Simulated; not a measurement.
Level of theory: DFT PBE, scalar-relativistic, plane waves, PAW. All cells share a 420 eV cutoff and Γ-centred k meshes spaced about 0.3 Å⁻¹ or finer (0.25 for metals, 2π included). No spin polarisation.

Temperature and zero-point effects are left out.

Compare these two cells of Be2CdTe3, each relaxed at this level.

A.

```
Be Cd Te
1.0
    -2.08494    6.30831    3.02312
     2.08494   -6.30831    3.02312
     2.08494    6.30831   -3.02312
Be Cd Te
2 1 3
Cartesian
  2.0849 2.1601 3.0209
  2.0849 -2.1601 3.0209
  0.0000 0.0000 6.0051
  0.0000 2.3315 4.3830
  2.0849 3.9768 1.3599
  2.0849 0.0000 1.8604
```

B.

```
Be Cd Te
1.0
     4.20118    0.00000    0.00000
    -2.10059    3.63833    0.00000
     0.00000    0.00000   10.53874
Be Cd Te
2 1 3
Direct
  0.66667 0.33333 0.65248
  0.33333 0.66667 0.34820
  0.00000 0.00000 0.00948
  0.66667 0.33333 0.88277
  0.00000 0.00000 0.27659
  0.33333 0.66667 0.58048
```

Question: Which form is favoured at zero pressure, and by what margin per atom?

Answer: A is lower, by 53 meV/atom. A has Be and Cd ordered on zinc blende sites, space group Imm2 (No. 44), 26.5 Å³/atom and a gap of 1.76 eV on its mesh; B has Be and Cd ordered on zinc blende sites, space group P3m1 (No. 156), 26.8 Å³/atom and a gap of 1.52 eV. Counting Te atoms around Be and Cd (those within 1.25 times the shortest such distance or 1.15 times the sum of covalent radii, 1.27 where that leaves under three), A and B both have Be 4, Cd 4. Both come from trial cells of a structure search, whose lowest cell (Cmc2_1, 26.4 Å³/atom) lies 10 meV/atom below the lower of the two.

These runs have no spin–orbit coupling, which can matter for Te. Kohn–Sham gaps at this level usually fall short of measured ones. The missing spin–orbit coupling can work the other way here. Cells relaxed within their symmetry can be saddle points. Some structure types and database cells were kept out of the candidates from the start, so a known form may be missing.

Timing: 3 of the runs behind this (PBE cell relaxation; inputs of 6 to 12 atoms) took 77 s to 5.3 min of wall time each, on one thread of Arm Neoverse V2. Launch command: `dft run input.yaml --threads 1 --pin off --max-ram 2560MiB --backend cpu --events-out ev --progress --plain --runs-dir out`. The hosts were shared, and the program was a development build.
